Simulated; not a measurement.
This guess for Cs2P3 is about to be relaxed.

```xyz
5
Lattice="5.0453 0.0000 0.0000 -2.5227 4.3694 0.0000 0.0000 0.0000 11.0245" Properties=species:S:1:pos:R:3 pbc="T T T"
Cs    0.0000    0.0000    3.3760
Cs    2.5227    1.4565    6.9874
P     0.0000    0.0000    0.0000
P     0.0000    2.9129    5.0826
P     0.0000    2.9129    8.8923
```

Level of theory: DFT PBE+D3(BJ), scalar-relativistic, plane waves, PAW. Cutoff 420 eV, Gaussian smearing, Γ-centred meshes. Cell and atoms relax first on a coarse mesh and then on a finer one. In between, the cell is made exact in the group found at 0.06 Å. In metals the finer mesh still leaves noise of several meV/atom or more. The steps can't lower the symmetry of their start. No spin polarisation.

A guess keeps its type if space group and coordination stay and the shape of the cell changes little (axis ratios within about 15 %, angles within 6°); the volume may change.

Task: Does it keep its structure type, or change into something else?

Result: It doesn't keep its type. The symmetry stays P3m1 (No. 156). The volume per atom shrinks by 40.9 %, from 48.6 to 28.7 Å³. The shortest distance goes from 3.38 Å (Cs–P) to 2.34 Å (P–P). The ratio c/a of the conventional cell changes by a factor of 1.50. Counting neighbours within 15 % of an atom's shortest distance, the start has Cs 4/6, P 4/7 and the end Cs 12/13, P 3/12. In detail, at the end Cs on its first site has 3 P at 3.41 Å, 3 P at 3.63 Å, 6 Cs at 3.70 Å and 1 P at 3.89 Å; Cs on its second site is surrounded by 3 P at 3.40 Å, 3 P at 3.64 Å and 6 Cs at 3.70 Å; P on its first site has 3 P at 2.34 Å, 3 Cs at 3.64 Å, 6 P at 3.70 Å and 1 Cs at 3.89 Å; 2 more sites not described.

Space group P3m1 (No. 156). a = 3.697 Å, b = 3.697 Å, c = 12.142 Å, α = 90.00°, β = 90.00°, γ = 120.00°
| atom | site | symmetry | x | y | z |
| --- | --- | --- | --- | --- | --- |
| Cs | 1a | 3m. | 0.0000 | 0.0000 | 0.2224 |
| Cs | 1c | 3m. | 0.6667 | 0.3333 | 0.6599 |
| P | 1a | 3m. | 0.0000 | 0.0000 | 0.9024 |
| P | 1b | 3m. | 0.3333 | 0.6667 | 0.4419 |
| P | 1b | 3m. | 0.3333 | 0.6667 | 0.9810 |

The last run used a 12×12×4 mesh (in the run's order of axes) for its 5-atom cell and Gaussian smearing of 0.10 eV. An odd number of electrons in the primitive cell allows no gap without spin; a larger cell or a magnetic state could open one. The cell is a metal run without spin; a magnetic state may lie lower. A structure relaxed within its symmetry needn't be a true minimum.

In counts of neighbours, a slash parts the counts of unlike sites.

Wall time of the runs with 5 atoms in the input, where recorded: PBE+D3(BJ) single point, 18 s; PBE+D3(BJ) cell relaxation (3 runs), 2.1 to 9.7 min each. They ran on one thread of Intel Xeon at 2.5 GHz (Skylake/Cascade Lake). Launch command: `dft run input.yaml --threads 1 --pin off --max-ram 2560MiB --backend cpu --events-out ev --progress --plain --runs-dir out`. This isn't a like-for-like benchmark. The hosts were shared with other jobs. The program was a development build.
